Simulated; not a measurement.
Input

```yaml
crystal:
  lattice:
    - [4.9951000897, 0.0, 0.0]
    - [-2.4975500449, 4.3258835722, 0.0]
    - [0.0, 0.0, 3.023580162]
  atoms:
    - { symbol: Sc, position: [1.0, 0.0, 0.0], spin: 0.451 }
    - { symbol: Sc, position: [0.3333333333, 0.6666666667, 0.5], spin: 0.27 }
    - { symbol: Sc, position: [0.6666666667, 0.3333333333, 0.5], spin: 0.27 }
hamiltonian:
  xc: r2scan
  pseudopotentials:
    kind: paw
    paw:
      Sc: "pseudopotentials/Sc.paw"
basis:
  ecutwfc: 500
  fft_grid_basis: typed
kpoints:
  mp_grid: { grid: [8, 8, 11], shift: [0, 0, 0] }
magnetization:
  spin_polarized: true
scf:
  occupations: { method: fermi_dirac, width: 0.05 }
  lower_state_search: "off"
output:
  stress: true
```

Output

```
Engine: dft, x86_64-unknown-linux-gnu
Pseudopotentials: kind: paw
Pseudopotential: Sc, paw, valence charge 11, recommended cutoff 500 eV (meta_gga) 
Functional definition: r2SCAN
  parameter k0 = 0.174
  parameter k1 = 0.065
  parameter a1 = 4.9479
  exchange = r2scan_x(k0 = k0, k1 = k1, a1 = a1)
  correlation = r2scan_c
Crystal: 3 atoms, lattice volume = 65.334 Å³
Basis set: ecut = 500 eV, 1661 PW (Γ), exchange–correlation on 160×160×96 points (64 copies of the dense FFT grid, shifted against one another)
Bands: 21, of which v1, the nominal top of the filled ones, is band 17 counted from 1 (16 counted from 0)
Symmetry: 24 space group operations
Space group: P6/mmm (ITA 191), of the structure as read, at distance tolerance 4.0e-5 Å
Magnetic group: BNS 191.233 (UNI 1463), of the structure as read, at distance tolerance 4.0e-5 Å
k-points: 60 of 704
Non-local potential: Sc, projectors of the file, l = 0: 3, l = 1: 2, l = 2: 3, l = 3: 1
PAW form: soft (Blöchl's): semilocal exchange-correlation on the pseudo side does not see the compensation charge
PAW frozen core: Sc, regenerated for the run's functional (the file was generated under x = pbe(κ = 0.804, μ = 0.2195149727645171), c = pbe(β = 0.06672455060314922))
PAW one-centre angular grid: Sc, 590 points (default); XC on 160 Gauss nodes
Initial density: superposition of atomic densities (chi_scale 0.1, normalization cell)
Starting moments: Σ|m| = 0.991 μB on 3 of 3 sites
Initial wavefunctions: pseudopotential atomic-orbital guess
Functional: x = r2scan, c = r2scan; τ floored in thin density (d = 2e-4 eV/Å³)
iter 1 solved again at ethr=2.24e-3 eV; its pass at ethr=3.10e-3 eV (dr2=7.39e-1 eV) is discarded
SCF iter   1: F=-6421.101072 eV  HF=-6421.277006 eV  |F-HF|=1.76e-1  |Δ(HF+E_count)|=         —  Δρ=2.68e-2 (↑2.68e-2 ↓9.57e-3)  dr2=7.40e-1  dr2_τ=8.31e-3  dr2_m=1.03e-1  M=0.616 μB ∫|m|=0.616 μB  β_m=0.30  ethr=2.24e-3  ⟨swp⟩=1.0  Hψ=13592  notcnv=0
SCF iter   2: F=-6421.250644 eV  HF=-6421.425957 eV  |F-HF|=1.75e-1  |Δ(HF+E_count)|=   1.49e-1  Δρ=1.91e-2 (↑1.91e-2 ↓7.99e-3)  dr2=4.04e-1  dr2_τ=1.58e-3  dr2_m=5.37e-2  M=0.620 μB ∫|m|=0.620 μB  β_m=0.30  ethr=2.24e-3  ⟨swp⟩=2.5  Hψ=4109  notcnv=0  κ⁻¹=1.0e0(r=1)
SCF iter   3: F=-6421.376274 eV  HF=-6421.359902 eV  |F-HF|=1.64e-2  |Δ(HF+E_count)|=   6.61e-2  Δρ=8.73e-3 (↑5.96e-3 ↓8.73e-3)  dr2=1.91e-2  dr2_τ=1.84e-3  dr2_m=2.59e-2  M=0.636 μB ∫|m|=0.636 μB  β_m=0.30  ethr=1.22e-3  ⟨swp⟩=2.3  Hψ=5045  notcnv=0  κ⁻¹=6.1e-3(r=2)
SCF iter   4: F=-6421.375028 eV  HF=-6421.371437 eV  |F-HF|=3.59e-3  |Δ(HF+E_count)|=   1.15e-2  Δρ=5.28e-3 (↑5.23e-3 ↓5.28e-3)  dr2=1.49e-2  dr2_τ=4.42e-4  dr2_m=1.43e-2  M=0.637 μB ∫|m|=0.637 μB  β_m=0.30  ethr=5.78e-5  ⟨swp⟩=2.4  Hψ=5878  notcnv=0  κ⁻¹=5.9e-3(r=3)
...
SCF iter  18: F=-6421.398501 eV  HF=-6421.398152 eV  |F-HF|=3.49e-4  |Δ(HF+E_count)|=   2.20e-4  Δρ=5.87e-4 (↑3.83e-4 ↓5.87e-4)  dr2=5.57e-4  dr2_τ=6.00e-6  dr2_m=7.23e-5  M=1.288 μB ∫|m|=1.288 μB  β_m=1.20  ethr=4.61e-8  ⟨swp⟩=2.9  Hψ=4931  notcnv=0  κ⁻¹=1.7e-2(r=2)
SCF iter  19: F=-6421.399649 eV  HF=-6421.399314 eV  |F-HF|=3.35e-4  |Δ(HF+E_count)|=   1.16e-3  Δρ=2.79e-4 (↑2.03e-4 ↓2.79e-4)  dr2=4.73e-5  dr2_τ=1.64e-6  dr2_m=2.08e-5  M=1.384 μB ∫|m|=1.384 μB  β_m=1.20  ethr=4.61e-8  ⟨swp⟩=3.0  Hψ=5221  notcnv=0  κ⁻¹=9.1e-4(r=3)
SCF iter  20: F=-6421.399986 eV  HF=-6421.399826 eV  |F-HF|=1.60e-4  |Δ(HF+E_count)|=   5.12e-4  Δρ=1.44e-4 (↑1.18e-4 ↓1.44e-4)  dr2=1.06e-5  dr2_τ=3.95e-7  dr2_m=4.85e-6  M=1.437 μB ∫|m|=1.437 μB  β_m=1.20  ethr=4.61e-8  ⟨swp⟩=2.9  Hψ=4988  notcnv=0  κ⁻¹=4.6e-4(r=4)
SCF iter  21: F=-6421.400114 eV  HF=-6421.400093 eV  |F-HF|=2.10e-5  |Δ(HF+E_count)|=   2.66e-4  Δρ=4.10e-5 (↑4.10e-5 ↓3.78e-5)  dr2=1.39e-6  dr2_τ=1.17e-8  dr2_m=6.83e-8  M=1.489 μB ∫|m|=1.489 μB  β_m=1.20  ethr=3.22e-8  ⟨swp⟩=3.0  Hψ=5054  notcnv=0  κ⁻¹=4.6e-5(r=5)
SCF iter  22: F=-6421.400116 eV  HF=-6421.400114 eV  |F-HF|=2.40e-6  |Δ(HF+E_count)|=   2.08e-5  Δρ=1.75e-5 (↑1.63e-5 ↓1.75e-5)  dr2=2.40e-7  dr2_τ=3.06e-9  dr2_m=1.59e-8  M=1.493 μB ∫|m|=1.493 μB  β_m=1.20  ethr=4.21e-9  ⟨swp⟩=2.0  Hψ=4612  notcnv=0  κ⁻¹=2.5e-5(r=6)
iter 23 did not close the SCF: its close was put off for a magnetic moment that had not settled (scf_convergence_deferred on its scf_iter line)
SCF iter  23: F=-6421.400116 eV  HF=-6421.400116 eV  |F-HF|=7.98e-8  |Δ(HF+E_count)|=   2.61e-6  Δρ=6.46e-6 (↑5.83e-6 ↓6.46e-6)  dr2=4.28e-8  dr2_τ=8.61e-10  dr2_m=2.69e-9  M=1.496 μB ∫|m|=1.496 μB  β_m=1.20  ethr=3.03e-10  ⟨swp⟩=2.0  Hψ=8783  notcnv=0  κ⁻¹=3.6e-6(r=7)
iter 24 did not close the SCF: its close was put off for a magnetic moment that had not settled (scf_convergence_deferred on its scf_iter line)
SCF iter  24: F=-6421.400116 eV  HF=-6421.400116 eV  |F-HF|=1.89e-8  |Δ(HF+E_count)|=   9.19e-8  Δρ=2.54e-6 (↑2.54e-6 ↓2.23e-6)  dr2=5.93e-9  dr2_τ=1.29e-10  dr2_m=1.06e-9  M=1.495 μB ∫|m|=1.495 μB  β_m=1.20  ethr=1.30e-10  ⟨swp⟩=2.0  Hψ=8679  notcnv=0  κ⁻¹=7.2e-7(r=8)
SCF iter  25: F=-6421.400116 eV  HF=-6421.400116 eV  |F-HF|=1.30e-8  |Δ(HF+E_count)|=   1.05e-8  Δρ=9.99e-7 (↑9.88e-7 ↓9.99e-7)  dr2=1.15e-9  dr2_τ=2.48e-11  dr2_m=6.61e-11  M=1.495 μB ∫|m|=1.495 μB  ethr=1.80e-11  ⟨swp⟩=1.0  Hψ=7516  notcnv=0
SCF 1 converged in 25 iterations: F = -6421.400116 eV  dr2 = 1.15e-9
this state was not tested for a lower state beside it, because the mixer in use, unlike msr1, does not test its closes by its own steps (another_mixer; see scf.mixing.algorithm and scf.lower_state_search)
SCF converged after 25 iterations
Magnetization: 1.4954 μB (17.2477 up, 15.7523 down)
Absolute magnetization: 1.4954 μB (∫|ρ↑−ρ↓|, with the PAW one-centre terms)
Spin contamination: 0.0140 ħ² per cell (⟨S²⟩ above its minimum at these occupations)
Per-site moments (μB) at R_I (Å): [(0.36458679969781665, 1.247226816825), (0.2343989521988189, 1.1896179823448427), (0.23439895219881904, 1.1896179823448427)]
Free energy (F): -6421.400116 eV
Harris-Foulkes:  -6421.400116 eV  (|F-HF|=1.30e-8)
Internal energy: -6421.367206 eV  (E = F + TS)
E sigma→0 (E₀):  -6421.383661 eV
Entropy (-TS):   -0.032910 eV (-10.970 meV/atom)
Fermi energy:    10.795023 eV
--- Per-component energies (eV) ---
  E_band       = -484.011025
  E_kinetic    = 787.646894
  E_local      = -2369.994818  (includes V_loc(G=0)·N_el)
  E_nonlocal   = 248.175434
  E_hartree    = 807.814269
  E_xc         = -302.320106
  E_vxc        = -427.362346  (∫ρ·V_xc dr)
  E_paw        = -2893.170083  (= ΣΔE_a)
  E_vpaw       = -366.169006  (= ΣTr[D̂ρ^β])
  E_aug_tail   = 0.000015  (compensation charges beyond the density's cutoff)
  E_vtau       = 28.063589  (kinetic-family band-sum trace: ∫τ·v_τ [+ j·A + Jᵃ·Aᵃ] dr)
  E_ewald      = -2698.803335
  E_core_change = -0.715476  (= ΣΔE_core)
  E_smearing   = -0.032910  (= −TS)
  E_closure    = 0.000000  (closes the sum)
  Σ components = -6421.400116   (vs F -6421.400116, Δ=0.00e0)
--- Stress (GPa, compression-positive) ---
        7.995980       0.000000      -0.000000
        0.000000       7.995980      -0.000000
       -0.000000      -0.000000       9.341574
  P = ⅓ Tr σ = 8.4445 GPa (84.445 kbar)
```

Launched by

```sh
dft run input.yaml --threads 2 --pin off --max-ram 6144MiB --backend cpu --events-out ev --progress --plain --runs-dir out
```

On 2 threads of Intel(R) Xeon(R) Platinum 8488C (Sapphire Rapids) (shared host) this took about 18 s of wall time and 36 s of CPU time, with 0.68 GiB at the peak.
